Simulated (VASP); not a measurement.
# GaNH₆: constrained RPA: how the levels kept from screening move one pair's Coulomb integrals

GaNH₆, molecule in box, 8 atoms in the cell. PBE, constrained RPA for the effective Coulomb interaction; PAW potentials N_GW, Ga_d_GW, H_GW (PBE set).

Room added around the molecule (Å): 8; Target states: HOMO-1 to LUMO; Empty bands asked for: 385; Cutoff of the response function (eV): 80.

## Input

INCAR.step1:
```
SYSTEM = GaH6N
ALGO     = Normal         ! electronic algorithm
EDIFF    = 1E-7           ! SCF threshold, eV
ENCUT    = 420            ! plane-wave cutoff, eV
GGA      = PE             ! functional
ISMEAR   = -1             ! smearing method
LASPH    = .True.         ! aspherical terms in the spheres
LCHARG   = .False.        ! write CHGCAR
LWAVE    = .True.         ! write WAVECAR
NELM     = 150            ! most SCF steps
PREC     = Accurate       ! precision mode
SIGMA    = 0.02           ! smearing width, eV
```

INCAR.step2, as INCAR.step1 but for:
```
- NELM = 150
+ LOPTICS = .True.
+ NBANDS = 397
+ NELM = 40
+ NELMIN = 12
```

INCAR.step3:
```
SYSTEM = GaH6N
ALGO     = CRPA           ! electronic algorithm
ENCUT    = 420            ! plane-wave cutoff, eV
ENCUTGW  = 80             ! cutoff of the response function
GGA      = PE             ! functional
ISMEAR   = -1             ! smearing method
LASPH    = .True.         ! aspherical terms in the spheres
LCHARG   = .False.        ! write CHGCAR
LOCALIZED_BASIS= BLOCH        
LWAVE    = .False.        ! write WAVECAR
NBANDS   = 400            ! bands
NTARGET_STATES= 11 12 13     
PREC     = Accurate       ! precision mode
PRECFOCK = Fast         
SIGMA    = 0.02           ! smearing width, eV
```

INCAR.step4, as INCAR.step3 but for:
```
+ NCRPA_BANDS = 11 12 13
```

INCAR.step5 to INCAR.step6 change the same tag again: NCRPA_BANDS = 11 12 13 14, 10 11 12 13 14 15.

KPOINTS:
```
k-points
0
Gamma
  1 1 1
```

POSCAR:
```
GaH6N
1.0
   11.0500000000      0.0000000000      0.0000000000
    0.0000000000     10.5100000000      0.0000000000
    0.0000000000      0.0000000000     11.0300000000
N Ga H
1 1 6
Direct
    0.4466334800      0.4939010400      0.4087715300
    0.5082172000      0.5230922900      0.5916999100
    0.4447149300      0.5773263600      0.3627334500
    0.3620995500      0.4565080800      0.4081550300
    0.5023438900      0.4333111400      0.3641387100
    0.4066425300      0.6193149400      0.6341387100
    0.6379004500      0.5785632700      0.5618993700
    0.4996923100      0.3806850600      0.6372665500
```

Commands (each step's output is kept before the next begins):
```
cat potpaw_PBE.64/N_GW/POTCAR potpaw_PBE.64/Ga_d_GW/POTCAR potpaw_PBE.64/H_GW/POTCAR > POTCAR
cp INCAR.step1 INCAR
mpirun -np 4 vasp_std > vasp.out
cp INCAR.step2 INCAR
mpirun -np 4 vasp_std > vasp.out
cp INCAR.step3 INCAR
mpirun -np 4 vasp_std > vasp.out
rm WFULL*.tmp
cp INCAR.step4 INCAR
mpirun -np 4 vasp_std > vasp.out
rm WFULL*.tmp
cp INCAR.step5 INCAR
mpirun -np 4 vasp_std > vasp.out
rm WFULL*.tmp
cp INCAR.step6 INCAR
mpirun -np 4 vasp_std > vasp.out
```

## Result

- Smallest screened Coulomb mean in the table (eV): 5.77
- Largest (eV): 5.83

The same integrals with different levels kept from screening:

| Transitions left out of the screening | Number of target states | Screened Coulomb mean (eV) | Screened exchange between states (eV) | Bare exchange between states (eV) |
|---|---|---|---|---|
| nothing | 3 | 5.77 | 0.26 | 0.47 |
| HOMO-1 to LUMO (bands 11 to 13) | 3 | 5.78 | 0.26 | 0.47 |
| HOMO-1 to LUMO+1 (bands 11 to 14) | 3 | 5.78 | 0.26 | 0.47 |
| HOMO-2 to LUMO+2 (bands 10 to 15) | 3 | 5.83 | 0.26 | 0.47 |

Target levels:

| Band | Energy (eV) | Occupation |
|---|---|---|
| 11 | -6.02 | 1.00 |
| 12 | -6.02 | 1.00 |
| 13 | -1.21 | 0.00 |

VASP 6.6.1 took 302 s on 4 cores (Intel Xeon Platinum 8259CL @ 2.50GHz (Skylake/Cascade Lake)), a shared host.
